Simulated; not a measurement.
What DFT gives for ZrAs₂

```
CELL_PARAMETERS angstrom
6.72696 0.00000 0.00000
0.00000 3.63690 0.00000
0.00000 0.00000 9.05580
ATOMIC_POSITIONS crystal
Zr 0.28038 0.25000 0.16277
Zr 0.21962 0.75000 0.66277
Zr 0.78038 0.25000 0.33723
Zr 0.71962 0.75000 0.83723
As 0.90490 0.25000 0.64460
As 0.59510 0.75000 0.14460
As 0.40490 0.25000 0.85540
As 0.09510 0.75000 0.35540
As 0.89080 0.25000 0.03960
As 0.60920 0.75000 0.53960
As 0.39080 0.25000 0.46040
As 0.10920 0.75000 0.96040
```

Single point with r2SCAN, no spin polarisation. Cutoff 500 eV, PAW datasets, 5×9×4 Γ-centred k mesh, fermi-dirac filling (width 0.1 eV).

At the Fermi level: It is a metal, with about 1.1 states/eV a cell as the mean within 0.25 eV of the Fermi level, mostly Zr d (51 %) and As p (35 %).
Forces: The largest is on As9 (and as large on other atoms): 1.03 eV/Å, components (-0.91, 0.00, 0.47). It makes 132° with the line to a nearest neighbour, As12 at 2.45 Å.
Stress: The pressure is 5.6 GPa (compression positive), so with the atoms held at these fractions the cell would first expand; the forces are large, so a full relaxation may end otherwise. The principal stresses 2.9, 6.4, 7.5 GPa differ, so its shape would change too.
Charges: Bader charges in e: Zr +1.69, As -1.13 to -0.56. In the mean Zr gives up most and As takes most.

Origin: a known structure type with other elements, at an estimated volume, so it need not be a known compound.

Run time: the run behind this (12 atoms in its input) took 5.5 min (wall time) on one thread (processor not recorded). The program was a development build.
